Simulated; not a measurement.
**A relaxed cell of Zn₂S against its rivals**

Atoms and cell were relaxed at zero pressure (22.9 % in volume from the start). The relaxed cell:

```
Zn S
1.0
     4.82440    0.00000    0.00000
     0.00000    6.39989    0.00000
     0.00000    0.00000    7.26999
Zn S
8 4
Direct
  0.91170 0.04215 0.42793
  0.58830 0.95785 0.92793
  0.41170 0.45785 0.57207
  0.08830 0.54215 0.07207
  0.46855 0.83350 0.45991
  0.03145 0.16650 0.95991
  0.96855 0.66650 0.54009
  0.53145 0.33350 0.04009
  0.23146 0.87971 0.15899
  0.26854 0.12029 0.65899
  0.73146 0.62029 0.84101
  0.76854 0.37971 0.34101
```

Space group P2_12_12_1 (No. 19); conventional cell a = 4.824 Å, b = 6.400 Å, c = 7.270 Å, α = 90.00°, β = 90.00°, γ = 90.00°.

All energies were calculated with an electronic-structure code (PBE; 420 eV; 6×4×3 Γ-centred mesh; fermi-dirac occupations of width 0.049 eV). Spin: none; no U, no spin-orbit coupling.

Q: Where does it lie against the elements?

A: -0.316 eV an atom at 0 K against the elements' lowest computed crystals and the free molecules of gases, with no empirical correction.

Q: Is it stable against splitting into other phases?

A: Among the phases that we computed and relaxed alike, the lowest mixture with other formulas is 33 % Zn + 67 % ZnS (shares of atoms). The cell lies 233 meV an atom above it, so it would gain by splitting into them.

The start was: a known structure type with other elements put in, at an estimated volume. An invented cell need not be a known compound.

Caveats: differences under 20 meV an atom lie within the error of meshes and cutoff; the relaxation keeps the start's symmetry, so a distorted cell may lie lower.

Timing: the run behind this (12 atoms in its input) needed 25 min on 2 threads (processor not recorded). Command: `dft run input.yaml --threads 2 --pin off --max-ram 2560MiB --backend cpu --events-out ev --progress --plain --runs-dir out`. The program was a development build.
